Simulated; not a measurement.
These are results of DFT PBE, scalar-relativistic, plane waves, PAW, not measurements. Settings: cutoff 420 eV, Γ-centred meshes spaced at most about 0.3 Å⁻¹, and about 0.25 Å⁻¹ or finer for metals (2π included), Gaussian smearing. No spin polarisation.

All energies are static (0 K, no zero-point motion).

Compare these two cells of Sn3As, each relaxed at this level.

A. Space group R-3m (No. 166), trigonal, a = 8.610 Å, c = 10.330 Å. Around Sn lie 1 As at 2.74 Å and 4 Sn at 3.06–3.17 Å; As has 3 Sn at 2.74 Å and 3 Sn at 3.32 Å.

B. Space group R-3c (No. 167), trigonal, a = 7.047 Å, c = 15.332 Å. Sn has 2 As at 2.90 Å, 4 Sn at 3.28–3.29 Å and 4 Sn at 3.65 Å; As has 6 Sn at 2.90 Å.

Question: Which is lower in energy, and by how much?

Answer: A is lower, by 65 meV/atom. A has space group R-3m (No. 166), 27.6 Å³/atom and no gap on its mesh; B has space group R-3c (No. 167), 27.5 Å³/atom and no gap. Counting Sn atoms around As (those within 1.25 times the shortest such distance or 1.15 times the sum of covalent radii; a plus sign parts nearer from farther groups), A has As 3+3 and B has As 6. Both come from invented guesses.

Cells relaxed within their symmetry can be saddle points.
